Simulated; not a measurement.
# Calculated electric field gradients for TaNO at a changed volume

The cell is a structure deposited in the COD, relaxed with PBE at fixed cell and then changed (volume scaled by 0.98, ions relaxed).

Space group C2/m (No. 12); a = 12.8990, b = 3.8648, c = 6.6803 Å, β = 107.41°.

| site | Wyckoff | site symmetry | x | y | z |
| --- | --- | --- | --- | --- | --- |
| Ta1 | 4i | m | 0.6025 | 0.0000 | 0.2062 |
| Ta3 | 4i | m | 0.3098 | 0.0000 | 0.1958 |
| N5 | 4i | m | 0.7600 | 0.0000 | 0.1490 |
| N7 | 4i | m | 0.4453 | 0.0000 | 0.1365 |
| O9 | 4i | m | 0.1345 | 0.0000 | 0.2118 |
| O11 | 4i | m | 0.3610 | 0.0000 | 0.4940 |

One atom of each set is listed; the run and its k-mesh use a cell of 12 atoms with edges of 6.73, 6.73, 6.68 Å.

The numbers come from a DFT calculation (PBE, plane waves and PAW, scalar-relativistic, 420 eV cutoff, Γ-centred 8×8×5 k-points, Fermi–Dirac smearing 0.02 eV).

V_zz is the principal component of the electric field gradient with the largest magnitude, η = (V_xx − V_yy)/V_zz and C_Q = eQV_zz/h.

¹⁸¹Ta: I = 7/2, Q = 3170 mb; ¹⁴N: I = 1, Q = 20.44 mb; 17O: I = 5/2, Q = -25.58 mb. Nuclear quadrupole moments: year-2017 set (Pyykkö).

(1) Which values are expected at the nuclei?

Answers

(1) 

```
site  atoms                             first shell  V_xx, V_yy, V_zz (10²¹ V/m²)     η  C_Q (MHz)
 Ta1      2  3 O at 1.91–1.97 Å, 3 N at 1.94–2.19 Å             2.56, 2.62, -5.18  0.01       -397
 Ta3      2  2 O at 1.90–2.30 Å, 4 N at 1.90–2.21 Å           -6.71, -7.07, 13.78  0.03       1056
  N5      2                     4 Ta at 2.03–2.21 Å            0.073, 0.43, -0.50  0.71     -0.249
  N7      2                     3 Ta at 1.90–2.19 Å            0.096, 1.85, -1.95  0.90     -0.962
  O9      2                     3 Ta at 1.97–2.30 Å             0.23, 2.40, -2.63  0.83       1.63
 O11      2         2 Ta at 1.90–1.91 Å, angle 174°            -0.12, -0.88, 1.00  0.75     -0.618
```

Without spin–orbit coupling the gradients at and beside Ta can be off by some per cent, at some sites by more. With these PAW files V_zz is typically within 2 to 3 % of all-electron values, but misses above 10 % occur on Ta. At this changed cell the PBE pressure is 8 GPa.

The run behind this (12 atoms in its input) took 31 s on 4 threads of Intel Xeon 6975P-C (Granite Rapids), with a peak memory of 1.1 GiB. The command was `dft run input.yaml --threads 4 --pin off --max-ram 8192MiB --backend cpu --events-out ev --progress --plain --runs-dir out`. The host was shared, so the time is rough. The program was a development build.
